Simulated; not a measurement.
**Notes on Cu$_{2}$SnHgS$_{4}$**

```
Hg Sn Cu S
1.0
     0.05556    5.55089    0.19745
     5.60306    0.05556   -0.11407
     2.94032    2.61108   -5.49698
Hg Sn Cu S
1 1 2 4
Direct
  0.05566 0.00405 0.97276
  0.50771 0.55510 0.99339
  0.24894 0.72500 0.52887
  0.74954 0.23527 0.50887
  0.60201 0.59687 0.27964
  0.38228 0.87530 0.75699
  0.11105 0.11262 0.27579
  0.88081 0.39837 0.73219
```

Single point with PBE, collinear spin. Cutoff 420 eV, PAW datasets, 4×4×3 (shifted by 0.5, 0, 0 steps) k mesh, fermi-dirac filling (width 0.01 eV).

The state carries no moments; the state need not be the lowest.

Electronic structure: The gap on the k mesh is 0.50 eV; the mesh may miss the band edges, so the true gap of this level can be smaller.
Formation energy: -0.04 eV an atom against the elements' usual phases (free molecules for gases, crystals otherwise, with no correction for O₂ or N₂), too near zero to call. Relaxing would lower it.
Band edges: Within 0.7 eV of the edges, the states project mainly on Cu d (54 %) and S p (40 %) below the gap and on S p (43 %) and Sn s (22 %) above it.
Stress: The pressure is 6.7 GPa (compression positive), so with the atoms held at these fractions the cell would first expand; the forces are large, so a full relaxation may end otherwise. The principal stresses -1.7, 4.7, 17.1 GPa differ, so its shape would change too.

Origin: a strained cell with displaced atoms, so it need not be a known compound. Caveats: an odd or shifted mesh can miss the band edges, so this level's true gap may be smaller; no spin-orbit coupling, which can shift this gap by tenths of an eV; atoms or cell far from equilibrium.

The run behind this (8 atoms in its input) took 3.5 min (wall time) on one thread (processor not recorded). The program was a development build.
